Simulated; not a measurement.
All numbers below come from DFT PBE, scalar-relativistic, plane waves, PAW. All cells share a 420 eV cutoff and Γ-centred k meshes spaced about 0.3 Å⁻¹ or finer (0.25 for metals, 2π included). Collinear spin where magnetic atoms keep a moment.

Temperature and zero-point effects are left out.

Two relaxed structures of CoBr4:

A. (ferromagnetic moments up to 2.7 μB)

```cif
data_structure
_symmetry_space_group_name_H-M 'P-43m'
_symmetry_Int_Tables_number 215
_cell_length_a 6.0962
_cell_length_b 6.0962
_cell_length_c 6.0962
_cell_angle_alpha 90.000
_cell_angle_beta 90.000
_cell_angle_gamma 90.000
_cell_volume 226.56
loop_
_atom_site_label
_atom_site_type_symbol
_atom_site_symmetry_multiplicity
_atom_site_Wyckoff_symbol
_atom_site_fract_x
_atom_site_fract_y
_atom_site_fract_z
_atom_site_occupancy
Co1 Co 1 a 0.00000 0.00000 0.00000 1
Br1 Br 4 e 0.21606 0.21606 0.21606 1
```

B. (ferromagnetic moments up to 2.7 μB)

```cif
data_structure
_symmetry_space_group_name_H-M 'I-43m'
_symmetry_Int_Tables_number 217
_cell_length_a 7.7527
_cell_length_b 7.7527
_cell_length_c 7.7527
_cell_angle_alpha 90.000
_cell_angle_beta 90.000
_cell_angle_gamma 90.000
_cell_volume 465.97
loop_
_atom_site_label
_atom_site_type_symbol
_atom_site_symmetry_multiplicity
_atom_site_Wyckoff_symbol
_atom_site_fract_x
_atom_site_fract_y
_atom_site_fract_z
_atom_site_occupancy
Co1 Co 2 a 0.00000 0.00000 0.00000 1
Br1 Br 8 c 0.33011 0.33011 0.33011 1
```

Task: Which is lower in energy, and by how much?

Result: They are level within the accuracy (under 1 meV/atom apart). A has space group P-43m (No. 215), 45.3 Å³/atom and a gap of 0.29 eV on its mesh; B has space group I-43m (No. 217), 46.6 Å³/atom and a gap of 0.29 eV. Counting Br atoms around Co (those within 1.25 times the shortest such distance or 1.15 times the sum of covalent radii), A and B both have Co 4. Both come from trial cells of a structure search, whose lowest cell (Cmmm, 31.6 Å³/atom) lies 21 meV/atom below the lower of the two.

Weakly bound directions are ill-defined at this level, which has no dispersion term (P-43m, I-43m), and this can change margins and order among such cells. Kohn–Sham gaps at this level usually fall short of measured ones. No Hubbard U is applied to the 3d shell of Co. The magnetic state reached may not be the lowest. Small gaps are read on the mesh alone, and bands can cross between its points. Cells relaxed within their symmetry can be saddle points. Some types were kept out of the candidates beforehand, so the set may lack a known form.

Cost: 3 of the runs behind this (PBE cell relaxation; inputs of 5 atoms) took 46 to 95 s of wall time each, on one thread of Arm Neoverse V2. Launch command: `dft run input.yaml --threads 1 --pin off --max-ram 2560MiB --backend cpu --events-out ev --progress --plain --runs-dir out`. The hosts were shared, so the times are rough. The program was a development build.
